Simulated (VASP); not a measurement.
Wanted: the native input for a VASP 6.6.1 run.

```
Task                   : single point
Functional             : PBE
Dispersion             : D3(BJ)
Potentials or basis    : VASP PAW PBE potentials, release 64 (In_d, P)
Cutoff                 : 520 eV
k mesh                 : 9 × 9 × 1
Occupations            : gaussian, width 0.02 eV
Spin                   : no spin polarisation
Dipole correction      : yes
Further INCAR settings : ALGO = Fast; EDIFF = 1e-06; NBANDS = 16
```

The structure of InP lies in POSCAR:

```
InP
1.0
    4.2024829553      0.0000000000      0.0000000000
   -2.1012414776      3.6394569983      0.0000000000
    0.0000000000      0.0000000000     28.0000000000
In P
1 1
Direct
    0.3333333333      0.6666666667      0.5090004600
    0.6666666667      0.3333333333      0.4909995400
```

The cell was built by a generator and needn't be a form met in nature.

The input as run:

INCAR

```
PREC     = Accurate       # precision mode
ENCUT    = 520            # plane-wave cutoff, eV
EDIFF    = 1E-6           # SCF threshold, eV
ISMEAR   = 0              # smearing method
SIGMA    = 0.02           # smearing width, eV
LREAL    = False          # projectors in reciprocal space
LASPH    = True           # aspherical terms in the spheres
NELM     = 80             # most SCF steps
ALGO     = Fast           # electronic algorithm
ISIF     = 2              # what is computed and relaxed
LWAVE    = False          # write WAVECAR
LCHARG   = False          # write CHGCAR
LDIPOL   = True         
IDIPOL   = 3            
DIPOL    = 0.5 0.5 0.500
GGA      = PE             # functional
IVDW     = 12             # dispersion correction
NBANDS   = 16             # bands
```

KPOINTS

```
Automatic mesh
0
Gamma
  9 9 1
```

Potentials or basis: VASP PAW PBE potentials, release 64 (In_d, P).

The run is started by

```console
$ cat potpaw_PBE.64/In_d/POTCAR potpaw_PBE.64/P/POTCAR > POTCAR
$ mpirun -np 1 vasp_std > vasp.out
```

It gave:

The band gap on the k mesh is 1.16 eV, indirect (least direct gap 1.32 eV) and the dispersion energy per atom is -0.129 eV.

Caveat: spin-orbit coupling is left out, which moves the levels of the heavy elements.

Wall time 2.3 min on 1 thread of AMD EPYC 9R45 96-Core Processor (Zen 5), with other jobs on the host, peak memory 0.49 GiB.
